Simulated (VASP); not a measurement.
Input of a VASP 6.6.1 run:

The input INCAR:

```
SYSTEM = AlGa3N2
ALGO     = Fast           ! electronic algorithm
EDIFF    = 1E-4           ! SCF threshold, eV
EDIFFG   = -0.08          ! ionic threshold
ENCUT    = 520            ! plane-wave cutoff, eV
GGA      = PE             ! functional
IBRION   = 2              ! ionic algorithm
ISIF     = 3              ! what is computed and relaxed
ISMEAR   = 0              ! smearing method
KPAR     = 2            
LASPH    = .TRUE.         ! aspherical terms in the spheres
LCHARG   = .FALSE.        ! write CHGCAR
LREAL    = .FALSE.        ! projectors in reciprocal space
LWAVE    = .FALSE.        ! write WAVECAR
NELM     = 60             ! most SCF steps
NSW      = 24             ! ionic steps
PREC     = Normal         ! precision mode
SIGMA    = 0.15           ! smearing width, eV
```

The input KPOINTS:

```
k-points
0
G
  3 3 3
  0 0 0
```

File POSCAR:

```
AlGa3N2
1.0
    5.1470462900      0.0000000000      0.0000000000
   -2.5735231400      4.4574728400      0.0000000000
    0.0000000000      0.0000000000      4.2227056100
Al Ga N
1 3 2
Direct
    0.0000000000      0.0000000000      0.5000000000
    0.5000000000      0.0000000000      0.0000000000
    0.0000000000      0.5000000000      0.0000000000
    0.5000000000      0.5000000000      0.0000000000
    0.6666666700      0.3333333300      0.2930000100
    0.3333333300      0.6666666700      0.7069999900
```

Potentials or basis: VASP PAW PBE potentials, release 64 (Al, Ga_d, N).

Command:

```bash
$ cat potpaw_PBE.64/Al/POTCAR potpaw_PBE.64/Ga_d/POTCAR potpaw_PBE.64/N/POTCAR > POTCAR
$ mpirun -np 2 vasp_std > vasp.out
```

(1) Predict the relaxed cell.

(2) Predict the relaxed volume.

(3) What does it give for the band gap on the k mesh?

## Answers

(1) a = 5.920 Å, b = 5.920 Å, c = 3.151 Å, α = 90.00°, β = 90.00°, γ = 120.00°.

(2) 15.94 Å³/atom.

(3) none (metal or under the smearing width).

Caveat: the k mesh is coarse (spacing up to 0.50 Å⁻¹), so the values aren't converged.

Run time: the PBE cell relaxation behind this (6 atoms in its input) took 71 s of wall time on 2 MPI ranks of Intel Xeon Platinum 8488C (Sapphire Rapids). The host was shared with other jobs, which can slow a run.
